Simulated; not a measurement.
Level of theory: DFT PBE, scalar-relativistic, plane waves, PAW. All cells share a 420 eV cutoff and Γ-centred k meshes spaced at most about 0.3 Å⁻¹ (about 0.25 or finer for metals, 2π included). Spin is collinear.

All energies are static (0 K, no zero-point motion).

Two forms of Yb3NbN4 were relaxed alike.

A. (parallel moments up to 0.2 μB)

Space group P4/mmm (No. 123). a = 3.327 Å, b = 3.327 Å, c = 9.370 Å, α = 90.00°, β = 90.00°, γ = 90.00°
```
atom  site  symmetry       x       y       z
  Yb    2h       4mm  0.5000  0.5000  0.7564
  Yb    1b     4/mmm  0.0000  0.0000  0.5000
  Nb    1a     4/mmm  0.0000  0.0000  0.0000
   N    2g       4mm  0.0000  0.0000  0.2263
   N    1c     4/mmm  0.5000  0.5000  0.0000
   N    1d     4/mmm  0.5000  0.5000  0.5000
```

B. (parallel moments up to 0.4 μB)

Space group P-3m1 (No. 164). a = 3.353 Å, b = 3.353 Å, c = 11.905 Å, α = 90.00°, β = 90.00°, γ = 120.00°
```
atom  site  symmetry       x       y       z
  Yb    2d       3m.  0.3333  0.6667  0.7724
  Yb    1a      -3m.  0.0000  0.0000  0.0000
  Nb    1b      -3m.  0.0000  0.0000  0.5000
   N    2d       3m.  0.3333  0.6667  0.1254
   N    2d       3m.  0.3333  0.6667  0.5833
```

**Question.** Which form is favoured at zero pressure, and by what margin per atom?

**Answer.** A is lower, by 223 meV/atom. A has Yb and Nb ordered on rock salt sites, space group P4/mmm (No. 123), 13.0 Å³/atom and no gap on its mesh; B has space group P-3m1 (No. 164), 14.5 Å³/atom and no gap. Counting N atoms around Nb and Yb (those within 1.25 times the shortest such distance or 1.15 times the sum of covalent radii; a plus sign parts nearer from farther groups; a slash parts the counts of unlike sites), A has Yb 6, Nb 2+4 and B has Yb 4/6, Nb 6. The denser one is the lower, and pressure would at first widen the difference. In A, Yb on a site of symmetry 4mm has 6 N at 2.28–2.40 Å and 4 Nb at 3.28 Å; around Nb lie 2 N at 2.12 Å, 4 N at 2.35 Å and 8 Yb at 3.28 Å; N on a site of symmetry 4mm is surrounded by 1 Nb at 2.12 Å, 4 Yb at 2.36 Å and 1 Yb at 2.56 Å; 3 more sites not described. In B, Yb on a site of symmetry 3m is surrounded by 4 N at 2.25–2.29 Å, 9 Yb at 3.33–3.35 Å and 3 Nb at 3.78 Å; around Nb lie 6 N at 2.17 Å, 6 Nb at 3.35 Å and 6 Yb at 3.78 Å; N on its first site is surrounded by 3 Yb at 2.29 Å and 3 Yb at 2.44 Å; 2 more sites not described. Both come from invented guesses.

The 4f shell of Yb is treated without a Hubbard U. Another magnetic order may lie lower. Cells relaxed within their symmetry can be saddle points.
